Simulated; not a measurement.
**Ta, dhcp: geometry optimisation**

The calculation used DFT, PBEsol, plane waves (420 eV) with PAW, scalar-relativistic. (PAW data from PBE, frozen cores regenerated.)

k-point mesh 12×12×4, Fermi-Dirac smearing 0.1 eV, no spin polarisation. Cell and atoms relax.

Starting structure:

```yaml
crystal:
  lattice:
    - [2.9451288715, 0.0, 0.0]
    - [-1.4725644358, 2.5505564202, 0.0]
    - [0.0, 0.0, 9.6187908944]
  atoms:
    - { symbol: Ta, position: [0.0, 0.0, 0.0] }
    - { symbol: Ta, position: [0.0, 0.0, 0.5] }
    - { symbol: Ta, position: [0.3333333333, 0.6666666667, 0.25] }
    - { symbol: Ta, position: [0.6666666667, 0.3333333333, 0.75] }
hamiltonian:
  xc: pbesol
  pseudopotentials:
    kind: paw
    paw:
      Ta: "pseudopotentials/Ta.paw"
basis:
  ecutwfc: 420
  fft_grid_basis: typed
kpoints:
  mp_grid: { grid: [12, 12, 4], shift: [0, 0, 0] }
magnetization:
  spin_polarized: false
scf:
  occupations: { method: fermi_dirac, width: 0.1 }
relax:
  max_steps: 60
  f_tol: 0.01
  cell: {}
```

Task: The pressure at the start is 1.4 GPa. By how much does the volume change?

Result: From 18.06 to 18.17 Å³ per atom, 0.6 %. The final cell has a = 2.898 Å, c = 9.998 Å (c/a = 3.450).

Task: How much energy does the relaxation gain?

Result: 10.3 meV per atom.

The PBEsol relaxation behind this (4 atoms in its input) took 20 s (wall time) on 2 threads (processor not recorded). The program was a development build.
